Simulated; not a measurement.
Runs of the program on GaF. It takes space group P4/mmm (No. 123, tetragonal). Conventional cell: a = 2.888 Å, b = 2.888 Å, c = 3.916 Å, α = 90.00°, β = 90.00°, γ = 90.00°. Around Ga (site symmetry 4/mmm) lie 8 F at 2.83 Å and 4 Ga at 2.89 Å. F (site symmetry 4/mmm) has 8 Ga at 2.83 Å and 4 F at 2.89 Å as nearest neighbours. The cell was built by a generator and needn't be a form met in nature.

```csv
task,level,spin,cell,k mesh,points for each segment of the path,gap on the mesh (eV),pressure (GPa)
relaxation of cell and atoms,HSE06,off,relaxed,5 × 5 × 4,-,1.82,0.0
band structure,HSE06,off,as given,5 × 5 × 4,4,-,(b)
band structure,PBEsol0,off,as given,5 × 5 × 4,4,-,-7.6
single point,HSE06,"SOC, no magnetisation",as given,4 × 4 × 3,-,(a),-5.6
band structure,B3LYP,off,as given,5 × 5 × 4,4,-,-2.3
```

Alike in all rows: potentials or basis built-in PAW; cutoff (eV) 420; smearing fermi-dirac 0.05 eV; the mesh is coarse, so values aren't converged.

Q: Estimate the missing entries.

A: (a) none; (b) -5.1.

Caveats: all runs use coarse meshes; the PAW data sets come from PBE, with cores solved anew for the run's functional, which leaves a small shift of forces and pressure; the thresholds are loose for stress (some runs); odd divisions of the mesh miss points on the zone boundary, where band edges often lie, so the gap on the mesh can be too wide (some runs); the plane-wave basis is chosen anew once the cell has moved, so the energies of steps on either side of that aren't comparable (some runs).

A k mesh can miss the band edges, and rows without SOC leave out spin-orbit coupling on Ga.

Wall time of the runs with 2 atoms in the input: PBEsol0 band structure, 18 s; B3LYP band structure, 22 s; HSE06 band structure, 25 s; HSE06 single point with spin-orbit coupling, 25 s; HSE06 cell relaxation, 1.9 min. They ran on one NVIDIA H100 GPU, with 2 threads of AMD EPYC 7R13 (Zen 3). Each time covers all that its run computed. The hosts were shared with other jobs. The program was a development build.
